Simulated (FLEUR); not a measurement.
## Anisotropy, exchange couplings and spiral energies of free-standing square Fe monolayer, spacing 2.671 A with FLEUR

Aim: the anisotropy, exchange couplings and spiral energies of free-standing square Fe monolayer, spacing 2.671 A from single passes in the potential of one collinear state.

Main program and level: FLEUR MaX-R8.1; PBE; all-electron FLAPW film, Dirac cores, scalar-relativistic bands.

### 1. Set-up

The cell holds 1 atom: 1 Fe. Cell: a = 2.671 Å, b = 2.671 Å, c = 14.000 Å, α = 90.0°, β = 90.0°, γ = 90.0°. Model lattice. Vacuum lies along c.

### 2. Self-consistent state

The force theorems are single passes in this state's potential, so it has to be converged first.

No symmetry is used, so that later steps may turn the spins freely; k and −k are joined. FLEUR takes the sheet as a true film: the images along c are dropped, heights are typed in bohr, and the vacuum on both sides is semi-infinite. inpgen writes inp.xml from crystal.txt; cutoffs, mixing, functional, smearing and local orbitals are then set in the file. The k list scf (kpts.xml, not shown) is a Γ-centred 12×12×1 mesh; where the ranks do not divide the number of points, some are split in two of half the weight.

File inp.xml:

```
<?xml version="1.0" encoding="UTF-8" standalone="no"?>
<fleurInput fleurInputVersion="0.39">
   <comment>
      Fe
   </comment>
   <calculationSetup>
      <cutoffs Kmax="3.6" Gmax="10.8" GmaxXC="10.8" numbands="0"/>
      <scfLoop itmax="120" minDistance="0.00002" maxIterBroyd="6" imix="Anderson" alpha="0.03" precondParam="0.0" spinf="2.0" sdNocoIR="T"/>
      <coreElectrons ctail="F" frcor="F" kcrel="0" coretail_lmax="0"/>
      <xcFunctional name="pbe" relativisticCorrections="F"/>
      <magnetism jspins="2" l_noco="F" l_ss="F">
         <qss>0.0 0.0 0.0</qss>
         <mtNocoParams l_mperp="F" l_mtNocoPot="F" l_relaxSQA="F" mag_mixing_scheme="0" mix_RelaxWeightOffD="1.0" l_constrained="F" mix_constr="1.0"/>
         <sourceFreeMag l_sourceFree="F" l_scaleMag="F" mag_scale="1.0"/>
      </magnetism>
      <soc l_soc="F" theta="0.0" phi="0.0" spav="F"/>
      <expertModes spex="0" secvar="F"/>
      <geometryOptimization l_f="F" forcealpha="1.0" forcemix="BFGS" epsdisp="0.00001" epsforce="0.00001"/>
      <ldaU l_linMix="F" mixParam="0.05" spinf="1.0"/>
   </calculationSetup>
   <cell>
      <bzIntegration valenceElectrons="16.0" mode="hist" fermiSmearingEnergy="0.00110248">
         <kPointListSelection listName="scf"/>
         <xi:include xmlns:xi="http://www.w3.org/2001/XInclude" href="kpts.xml"> </xi:include>
      </bzIntegration>
      <xi:include xmlns:xi="http://www.w3.org/2001/XInclude" href="sym.xml"> </xi:include>
      <filmLattice scale="1.0" dVac="5.6" dTilda="8.1">
         <bravaisMatrixFilm>
            <row-1>    5.0474584788065995     0.0000000000000000</row-1>
            <row-2>    0.0000000000000000     5.0474584788065995</row-2>
         </bravaisMatrixFilm>
         <vacuumEnergyParameters vacuum="1" spinUp="-.25" spinDown="-.25"/>
         <vacuumEnergyParameters vacuum="2" spinUp="-.25" spinDown="-.25"/>
      </filmLattice>
   </cell>
   <atomSpecies>
      <species name="Iron (Fe) 2.800" element="Fe" atomicNumber="26">
         <mtSphere radius="2.4" gridPoints="793" logIncrement="0.015"/>
         <atomicCutoffs lmax="10" lnonsphr="8"/>
         <electronConfig flipSpins="F">
            <coreConfig>(1s1/2) (2s1/2) (2p1/2) (2p3/2)</coreConfig>
            <valenceConfig>(3s1/2) (3p1/2) (3p3/2) (4s1/2) (3d3/2) (3d5/2)</valenceConfig>
            <stateOccupation state="(3d3/2)" spinUp="1.4" spinDown="1.0"/>
            <stateOccupation state="(3d5/2)" spinUp="3.0" spinDown="0.6"/>
         </electronConfig>
         <energyParameters s="4" p="4" d="3" f="4"/>
         <lo type="SCLO" l="0" n="3" eDeriv="0"/>
         <lo type="SCLO" l="1" n="3" eDeriv="0"/>
      </species>
   </atomSpecies>
   <atomGroups>
      <atomGroup species="Iron (Fe) 2.800">
         <filmPos label="                   1">.0000000000 .0000000000 .0000000000</filmPos>
         <force calculate="T" relaxXYZ="TTT"/>
         <nocoParams  alpha="0.0" beta="0.0"/>
      </atomGroup>
   </atomGroups>
   <output dos="F" band="F" slice="F">
      <bandDOS minEnergy="-.5*Htr" maxEnergy="0.5*Htr" sigma="0.015" storeEVData="T"/>
      <plotting iplot="0" polar="F">
         <plot TwoD="T" vec1="  1.0  0.0  0.0" vec2="  0.0  1.0  0.0" vec3="  0.0  0.0  1.0" zero="  0.0  0.0 -0.5" file="plot"/>
      </plotting>
      <moessbauerParams electricFieldGradient="F" isomerShift="F" coreHyperfine="F" valenceHyperfine="F"/>
   </output>
</fleurInput>
```

File crystal.txt:

```
Fe
&input film=T cartesian=F /
2.67100000000  0.00000000000  0.00000000000
0.00000000000  2.67100000000  0.00000000000
0.00000000000  0.00000000000  1.00000000000
1.8897261246
1.0 1.0 1.0

1
26 0.00000000000  0.00000000000  0.00000000000 : 2.800

&kpt div1=12 div2=12 div3=1 gamma=T /
```

Launch:

```
$ OMP_NUM_THREADS=1 inpgen -f crystal.txt -nosym -noco > inpgen.log  # inp.xml is then edited as shown
$ OMP_NUM_THREADS=1 mpirun -n 4 fleur_MPI > fleur.log
```

What it wrote:

```text
Welcome to FLEUR        (www.flapw.de)
      MaX-Release 8.1          (www.max-centre.eu)

 ========== k-point set info ==========
 Selected k-point list: scf
 k-point list type: mesh
 0 x 0 x 0
 Number of k points: 76

 ------------Calculation Setup---------------------------
 Number of MPI-tasks      :            4
 Number of PE/node        :            4
 Number of OMP-threads    :            1
 k-points in parallel     :            4
 pe's per k-point         :            1
 No of k-point loops      :           19
 Eigenvalue solver        :       lapack
 Number of basis functions:          174
 Approximate size of matrices (H+S) per k-point:         0.001 GB
 --------------------------------------------------------
 Complex matrix made real
 Complex matrix made real
 Iteration:     1   Distance:      15.54098386 me/bohr^3
 Iteration:     2   Distance:      13.74020605 me/bohr^3
 Iteration:     3   Distance:      11.54495524 me/bohr^3
 Iteration:     4   Distance:      11.62961328 me/bohr^3
 Iteration:     5   Distance:       4.10908457 me/bohr^3
 Iteration:     6   Distance:       3.93993805 me/bohr^3
 Iteration:     7   Distance:       3.84143949 me/bohr^3
 Iteration:     8   Distance:       2.74689732 me/bohr^3
 Iteration:     9   Distance:       1.16936415 me/bohr^3
 Iteration:    10   Distance:       0.91106528 me/bohr^3
 Iteration:    11   Distance:       0.41692956 me/bohr^3
 Iteration:    12   Distance:       0.40026535 me/bohr^3
 Iteration:    13   Distance:       0.21340833 me/bohr^3
 Iteration:    14   Distance:       0.15643997 me/bohr^3
 Iteration:    15   Distance:       0.17818381 me/bohr^3
 Iteration:    16   Distance:       0.02140652 me/bohr^3
 Iteration:    17   Distance:       0.02087720 me/bohr^3
 Iteration:    18   Distance:       0.01073391 me/bohr^3
 Iteration:    19   Distance:       0.00446176 me/bohr^3
 Iteration:    20   Distance:       0.00137557 me/bohr^3
 Iteration:    21   Distance:       0.00145944 me/bohr^3
 Iteration:    22   Distance:       0.00142623 me/bohr^3
 Iteration:    23   Distance:       0.00095181 me/bohr^3
 Iteration:    24   Distance:       0.00014153 me/bohr^3
 Iteration:    25   Distance:       0.00004257 me/bohr^3
 Iteration:    26   Distance:       0.00006207 me/bohr^3
 Iteration:    27   Distance:       0.00006057 me/bohr^3
 Iteration:    28   Distance:       0.00003715 me/bohr^3
 Iteration:    29   Distance:       0.00000908 me/bohr^3

 ********************************************************************
 Run finished successfully
 Stop message:
   all done
 ********************************************************************

--- out.xml (last complete iteration) ---
<iteration numberForCurrentRun="   29" overallNumber="   29">
         <energyParameters units="Htr">
            <atomicEP atomType="1" spin="1" branch="4s" branchLowest="-3.41" branchHighest="1.11" value="-0.2412123649"/>
            <atomicEP atomType="1" spin="1" branch="4p" branchLowest="-2.15" branchHighest="1.66" value="-0.0985433744"/>
            <atomicEP atomType="1" spin="1" branch="3d" branchLowest="-9.99" branchHighest="-0.15" value="-0.2422812809"/>
            <atomicEP atomType="1" spin="1" branch="4f" branchLowest="-9.99" branchHighest="2.76" value="0.2215508507"/>
            <loAtomicEP atomType="1" spin="1" branch="3s" branchLowest="-30.03" branchHighest="-3.41" value="-3.4104429482"/>
            <loAtomicEP atomType="1" spin="1" branch="3p" branchLowest="-25.57" branchHighest="-2.15" value="-2.1633644936"/>
            <vacuumEP vacuum="1" spin="1" vzIR="-0.2321824332" vzInf="0.0000000000" value="-0.2500000000"/>
            <vacuumEP vacuum="2" spin="1" vzIR="-0.2321824332" vzInf="0.0000000000" value="-0.2500000000"/>
            <atomicEP atomType="1" spin="2" branch="4s" branchLowest="-3.28" branchHighest="1.20" value="-0.2086956071"/>
            <atomicEP atomType="1" spin="2" branch="4p" branchLowest="-2.02" branchHighest="1.74" value="-0.0721255439"/>
            <atomicEP atomType="1" spin="2" branch="3d" branchLowest="-9.99" branchHighest="-0.02" value="-0.1365996556"/>
            <atomicEP atomType="1" spin="2" branch="4f" branchLowest="-9.99" branchHighest="2.84" value="0.2432714547"/>
            <loAtomicEP atomType="1" spin="2" branch="3s" branchLowest="-29.98" branchHighest="-3.28" value="-3.2818378867"/>
            <loAtomicEP atomType="1" spin="2" branch="3p" branchLowest="-25.53" branchHighest="-2.02" value="-2.0374859632"/>
            <vacuumEP vacuum="1" spin="2" vzIR="-0.2219949672" vzInf="0.0000000000" value="-0.2500000000"/>
            <vacuumEP vacuum="2" spin="2" vzIR="-0.2219949672" vzInf="0.0000000000" value="-0.2500000000"/>
         </energyParameters>
         <bandgap value="0.0000000000" units="eV"/>
         <sumValenceSingleParticleEnergies value="-21.0906524882" units="Htr"/>
         <FermiEnergy value="-0.1499364513" units="Htr"/>
         <valenceDensity>
            <mtCharges spin="1">
               <mtCharge atomType="1" total="8.9098795" s="1.2255075" p="3.0809244" d="4.5984046" f="0.0037271"/>
            </mtCharges>
            <mtCharges spin="2">
               <mtCharge atomType="1" total="5.7385434" s="1.1878618" p="3.0735941" d="1.4743094" f="0.0019474"/>
            </mtCharges>
            <spinDependentCharge spin="1" total="9.6162853" interstitial="0.6057489" mtSpheres="8.9098795" vacuum1="0.0503285" vacuum2="0.0503285"/>
            <spinDependentCharge spin="2" total="6.3837149" interstitial="0.5625433" mtSpheres="5.7385434" vacuum1="0.0413141" vacuum2="0.0413141"/>
            <totalCharge value="16.0000001737"/>
         </valenceDensity>
         <coreStates atomType="     1" atomicNumber=" 26" spin="1" kinEnergy="    574.6082189771" eigValSum="   -363.7989577261" lostElectrons=" 0.000000">
            <state n="1" l="0" j="0.5" energy="-257.0506010249" weight="1.0000000000"/>
            <state n="2" l="0" j="0.5" energy="-30.0325964927" weight="1.0000000000"/>
            <state n="2" l="1" j="0.5" energy="-25.8773657352" weight="1.0000000000"/>
            <state n="2" l="1" j="1.5" energy="-25.4191972366" weight="2.0000000000"/>
         </coreStates>
         <coreStates atomType="     1" atomicNumber=" 26" spin="2" kinEnergy="    575.1801490744" eigValSum="   -363.6162270711" lostElectrons=" 0.000000">
            <state n="1" l="0" j="0.5" energy="-257.0507992671" weight="1.0000000000"/>
            <state n="2" l="0" j="0.5" energy="-29.9766941969" weight="1.0000000000"/>
            <state n="2" l="1" j="0.5" energy="-25.8358400160" weight="1.0000000000"/>
            <state n="2" l="1" j="1.5" energy="-25.3764467956" weight="2.0000000000"/>
         </coreStates>
         <allElectronCharges>
            <spinDependentCharge spin="1" total="14.6162853" interstitial="0.6057489" mtSpheres="13.9098795" vacuum1="0.0503285" vacuum2="0.0503285"/>
            <spinDependentCharge spin="2" total="11.3837149" interstitial="0.5625433" mtSpheres="10.7385434" vacuum1="0.0413141" vacuum2="0.0413141"/>
            <totalCharge value="26.0000001740"/>
         </allElectronCharges>
         <magneticMomentsInMTSpheres units="muBohr">
            <globalMagMoment atomType="1" vec="0.00000   0.00000   3.17134"/>
            <localMagMoment atomType="1" vec="0.00000   0.00000   3.17134"/>
         </magneticMomentsInMTSpheres>
         <moessbauerParams unitsHFF="kG" unitsIS="e/bohr^3" unitsEFG="Htr/bohr^2">
         </moessbauerParams>
         <totalEnergy value="    -1272.7202028766" units="Htr">
            <sumOfEigenvalues value="     -748.5058372854">
               <coreElectrons value="-727.4151847972"/>
               <valenceElectrons value="-21.0906524882"/>
            </sumOfEigenvalues>
            <densityCoulombPotentialIntegral value="-1966.0202760480"/>
            <densityEffectivePotentialIntegral value="-2038.5226573205"/>
            <chargeDenXCDenIntegral value="-55.8635064734"/>
            <FockExchangeEnergyValence value="0.0000000000"/>
            <FockExchangeEnergyCore value="0.0000000000"/>
            <atomTypeDependentContributions atomType="1">
               <electronNucleiInteractionDifferentMTs value="1518.4873704478"/>
               <MadelungTerm value="-5.3760079665"/>
            </atomTypeDependentContributions>
            <tkbTimesEntropy value="0.0001966191"/>
            <freeEnergy value="-1272.7203994957"/>
            <extrapolationTo0K value="-1272.7203011862"/>
         </totalEnergy>
         <densityConvergence units="me/bohr^3">
            <chargeDensity spin="1" distance="0.0000045595"/>
            <chargeDensity spin="2" distance="0.0000069803"/>
            <overallChargeDensity distance="0.0000075162"/>
            <spinDensity distance="0.0000090848"/>
         </densityConvergence>
      </iteration>
```

Elapsed: 51 s, on 4 MPI ranks of Arm Neoverse V2, shared host; peak memory 0.48 GiB.

Numbers from this step:

```
free energy                                                       : -34632.4864 eV
program's band gap on this mesh (in a metal only a level spacing) : 0 eV
magnetization                                                     : 3.233 μB
final state                                                       : ferromagnetic
largest moment                                                    : 3.171 μB
```

After 29 cycles the largest moment stands at 3.17 μB.

### 3. Energy against the direction of the moments

Anisotropy is a small difference, so it is taken from sums over occupied states at a frozen potential, where most errors cancel.

One pass with spin–orbit coupling for each direction, from the saved density. Inversion lets half of the mesh serve, which the program's warning doesn't know. The k list mae (kpts.xml, not shown) is a Γ-centred 24×24×1 mesh.

Changes to inp.xml since step 2:

```diff
@@ -6,4 +6,4 @@
    <calculationSetup>
-      <cutoffs Kmax="3.6" Gmax="10.8" GmaxXC="10.8" numbands="0"/>
-      <scfLoop itmax="120" minDistance="0.00002" maxIterBroyd="6" imix="Anderson" alpha="0.03" precondParam="0.0" spinf="2.0" sdNocoIR="T"/>
+      <cutoffs Kmax="3.6" Gmax="10.8" GmaxXC="10.8" numbands="40"/>
+      <scfLoop itmax="1" minDistance="0.00002" maxIterBroyd="6" imix="Anderson" alpha="0.03" precondParam="0.0" spinf="2.0" sdNocoIR="T"/>
       <coreElectrons ctail="F" frcor="F" kcrel="0" coretail_lmax="0"/>
@@ -15,3 +15,3 @@
       </magnetism>
-      <soc l_soc="F" theta="0.0" phi="0.0" spav="F"/>
+      <soc l_soc="T" theta="0.0" phi="0.0" spav="F"/>
       <expertModes spex="0" secvar="F"/>
@@ -22,3 +22,3 @@
       <bzIntegration valenceElectrons="16.0" mode="hist" fermiSmearingEnergy="0.00110248">
-         <kPointListSelection listName="scf"/>
+         <kPointListSelection listName="mae"/>
          <xi:include xmlns:xi="http://www.w3.org/2001/XInclude" href="kpts.xml"> </xi:include>
@@ -64,2 +64,5 @@
    </output>
+   <forceTheorem>
+      <MAE theta="0.0 1.5707963 1.5707963" phi="0.0 0.0 1.5707963"/>
+   </forceTheorem>
 </fleurInput>
```

Launch:

```
$ OMP_NUM_THREADS=1 mpirun -n 4 fleur_MPI -warn_only > fleur.log
```

What it wrote:

```text
[banner, memory and clock lines left out]
Welcome to FLEUR        (www.flapw.de)
      MaX-Release 8.1          (www.max-centre.eu)
************FLEUR-Warning*****************
Error message: k-point set is not compatible to missing time-reversal symmetry in calculation.
************FLEUR-Warning*****************
Error message: k-point set is not compatible to missing time-reversal symmetry in calculation.
Error occurred in subroutine: gen_bz
Error from PE:1/4
Error occurred in subroutine: gen_bz
Error from PE:0/4
Other PEs with error messages:
     1-k-point set is not compatible to missing time-reversal symmetry in calculation.
     2-k-point set is not compatible to missing time-reversal symmetry in calculation.
     3-k-point set is not compatible to missing time-reversal symmetry in calculation.
Other PEs with error messages:
     2-k-point set is not compatible to missing time-reversal symmetry in calculation.
     3-k-point set is not compatible to missing time-reversal symmetry in calculation.
*****************************************
*****************************************

 ========== k-point set info ==========
 Selected k-point list: mae
 k-point list type: mesh
 0 x 0 x 0
 Number of k points: 292

************FLEUR-Warning*****************
Error message: k-point set is not compatible to missing time-reversal symmetry in calculation.
Error occurred in subroutine: gen_bz
Error from PE:2/4
Other PEs with error messages:
     3-k-point set is not compatible to missing time-reversal symmetry in calculation.
*****************************************
 [... set-up left out ...]
 ********************************************************************
 Run finished successfully
 Stop message:
   Forcetheorem MAE
 ********************************************************************

--- out.xml (force theorem) ---
<Forcetheorem_MAE Angles="3" units="Htr">
            <Angle theta="0.0000000" phi="0.0000000" ev-sum="-21.091161148"/>
            <Angle theta="1.5707963" phi="0.0000000" ev-sum="-21.091141095"/>
            <Angle theta="1.5707963" phi="1.5707963" ev-sum="-21.091141095"/>
         </Forcetheorem_MAE>
```

Elapsed: 10 s, on 4 MPI ranks; peak memory 0.44 GiB; 41 s of CPU time.

Anisotropy energies, by row:

```csv
axis,x,y,z,band energy less the first axis' (meV a cell)
z,0,0,1,0
x,1,0,0,0.5457
y,0,1,0,0.5457
```

Shape anisotropy is not in these numbers.

(Continued in part 2 of 2.)

[Logs and program files are shortened in this print: banners, set-up blocks, solver, clock and traceback lines can be left out without a mark of their own.]

[Logs are printed without paths, hosts, clocks, repeated set-up lines and the standing remarks that a program may print on its own settings, such as how far it seeks lower states.]

[Hosts, paths, dates, database ids (printed as entryN), source tags and the programs' standing remarks are cut or masked in the printed files.]

[Where a cell is said to come from a database of computed structures, the database is the Materials Project.]
